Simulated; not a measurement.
All numbers below come from DFT PBE, scalar-relativistic, plane waves, PAW. Settings: cutoff 420 eV, Γ-centred meshes spaced at most about 0.3 Å⁻¹, and about 0.25 Å⁻¹ or finer for metals (2π included), Gaussian smearing. No spin polarisation in the final relaxations.

These are static total energies at zero pressure. All come from trial cells, and lower structures may exist.

**Question.** Which of these relaxed structures of Ca3H2Pt is the lowest in energy?
1.

Space group P6_3/mmc (No. 194). a = 7.531 Å, b = 7.531 Å, c = 6.652 Å, α = 90.00°, β = 90.00°, γ = 120.00°
| atom | site | symmetry | x | y | z |
| --- | --- | --- | --- | --- | --- |
| Ca | 6h | mm2 | 0.1768 | 0.3537 | 0.7500 |
| H | 4f | 3m. | 0.6667 | 0.3333 | 0.0751 |
| Pt | 2a | -3m. | 0.0000 | 0.0000 | 0.0000 |

2.

Space group R-3m:H (No. 166). a = 7.496 Å, b = 7.496 Å, c = 11.072 Å, α = 90.00°, β = 90.00°, γ = 120.00°
| atom | site | symmetry | x | y | z |
| --- | --- | --- | --- | --- | --- |
| Ca | 9d | .2/m | 0.8333 | 0.1667 | 0.1667 |
| H | 6c | 3m | 0.3333 | 0.6667 | 0.4168 |
| Pt | 3a | -3m | 0.0000 | 0.0000 | 0.0000 |

3.

Space group P4/mmm (No. 123). a = 3.392 Å, b = 3.392 Å, c = 10.747 Å, α = 90.00°, β = 90.00°, γ = 90.00°
```
atom  site  symmetry       x       y       z
  Ca    2h       4mm  0.5000  0.5000  0.1596
  Ca    1d     4/mmm  0.5000  0.5000  0.5000
   H    2g       4mm  0.0000  0.0000  0.3901
  Pt    1a     4/mmm  0.0000  0.0000  0.0000
```

4.

Space group P6/mmm (No. 191). a = 6.235 Å, b = 6.235 Å, c = 3.078 Å, α = 90.00°, β = 90.00°, γ = 120.00°
| atom | site | symmetry | x | y | z |
| --- | --- | --- | --- | --- | --- |
| Ca | 3f | mmm | 0.5000 | 0.5000 | 0.0000 |
| H | 2d | -6m2 | 0.6667 | 0.3333 | 0.5000 |
| Pt | 1b | 6/mmm | 0.0000 | 0.0000 | 0.5000 |

**Answer.** 1. It has space group P6_3/mmc (No. 194); the next, 3, with space group P4/mmm (No. 123), lies 21 meV/atom higher. Counting H atoms around Ca and Pt (those within 1.25 times the shortest such distance or 1.15 times the sum of covalent radii, 1.27 where that leaves under three; a plus sign parts nearer from farther groups; the shortest distance is added where it exceeds 1.18 times the sum of covalent radii; a slash parts the counts of unlike sites), the lowest has Ca 2, Pt 6+6 from 4.4 Å and the next has Ca 4 from 3.4 Å/8, Pt 2 from 4.2 Å.

These runs have no spin–orbit coupling, which can matter for Pt. With hydrogen, zero-point motion can shift such differences by 10 meV/atom or more. Cells relaxed within their symmetry can be saddle points. Some structure types and database cells were kept out of the candidates from the start, so a known form may be missing.

Run times: 4 of the runs behind this (PBE cell relaxation; inputs of 6 to 12 atoms) took 18 s to 1.9 min of wall time each, on one thread of Intel Xeon 6975P-C (Granite Rapids). Launch command: `dft run input.yaml --threads 1 --pin off --max-ram 2560MiB --backend cpu --events-out ev --progress --plain --runs-dir out`. The hosts were shared, and the program was a development build.
